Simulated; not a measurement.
Computed with an electronic-structure code, DFT PBE, scalar-relativistic, plane waves, PAW. Cutoff 420 eV, Γ-centred meshes of about 0.25 Å⁻¹ or finer for metals and 0.3 Å⁻¹ for insulators (2π included), Gaussian smearing. No spin polarisation.

Structures of Mg5Te3, relaxed with PBE:

A.

```
Mg Te
1.0
    -4.02327    4.02327    6.21830
     4.02327   -4.02327    6.21830
     4.02327    4.02327   -6.21830
Mg Te
10 6
Direct
  0.00000 0.00000 0.00000
  0.50000 0.50000 0.00000
  0.30277 0.52499 0.50000
  0.19723 0.69723 0.22222
  0.80277 0.30277 0.77778
  0.69723 0.47501 0.50000
  0.97501 0.19723 0.50000
  0.02499 0.80277 0.50000
  0.52499 0.02499 0.22222
  0.47501 0.97501 0.77778
  0.32872 0.17128 0.50000
  0.67128 0.82872 0.50000
  0.82872 0.32872 0.15745
  0.17128 0.67128 0.84255
  0.75000 0.75000 0.00000
  0.25000 0.25000 0.00000
```

B.

```
Mg Te
1.0
     4.11964    0.00000    0.00000
     0.00000    4.37105    0.00000
     0.00000    0.00000   11.23000
Mg Te
5 3
Direct
  0.00000 0.00000 0.50000
  0.00000 0.00000 0.00000
  0.50000 0.50000 0.00000
  0.00000 0.50000 0.73296
  0.00000 0.50000 0.26704
  0.50000 0.00000 0.80329
  0.50000 0.00000 0.19671
  0.50000 0.50000 0.50000
```

C.

```
Mg Te
1.0
     4.13889    0.00000    0.00000
    -2.06944    3.58438    0.00000
     0.00000    0.00000   15.13815
Mg Te
5 3
Cartesian
  2.0694 1.1948 9.9110
  0.0000 0.0000 7.5691
  0.0000 2.3896 5.2271
  0.0000 2.3896 1.7414
  2.0694 1.1948 13.3968
  0.0000 2.3896 11.6337
  2.0694 1.1948 3.5045
  0.0000 0.0000 0.0000
```

With PBE the energies per atom relative to A are: B +82 meV, C −21 meV.

**Question.** Does r2SCAN, as single points on these cells at 500 eV, keep the order?

**Answer.** The order stays C < A < B.

```csv
cell,group,"coarse PBE screen (meV/atom, to 10)","PBE, fine mesh (meV/atom)",r2SCAN at the PBE cell (meV/atom),r2SCAN pressure (GPa),gap PBE (eV),gap r2SCAN (eV)
A,I4/mcm,0,0,0,-0.7,0.00,0.00
B,Pmmm,90,82,88,-0.9,0.00,0.00
C,P-3m1,-20,-21,-72,-0.5,0.00,0.00
```

Energies count from A, gaps are read on the mesh, and pressure is positive in compression.

The k mesh leaves some 4 meV/atom of noise in the energy of each metallic cell. These runs have no spin–orbit coupling, which can matter for Te. C has imaginary phonons (to 53i cm⁻¹), so it is a saddle point at this level. A kick in its own cell came back all the same. Other cells relaxed within their symmetry can be saddle points.

Wall time of the runs, where recorded: r2SCAN single point (3 runs, 8 to 16 atoms), 30 to 90 s each on one thread; PBE cell relaxation (3 runs, 8 to 16 atoms), 70 s to 3 min each on one thread; PBE phonon run, 9 min on 3 threads. They ran on Intel Xeon 6975P-C (Granite Rapids). Launch command of the longest: `dft run input.yaml --threads 3 --pin off --max-ram 7680MiB --backend cpu --events-out ev --progress --plain --runs-dir out`. Each time covers all that its run computed. The hosts were shared, and the program was a development build.
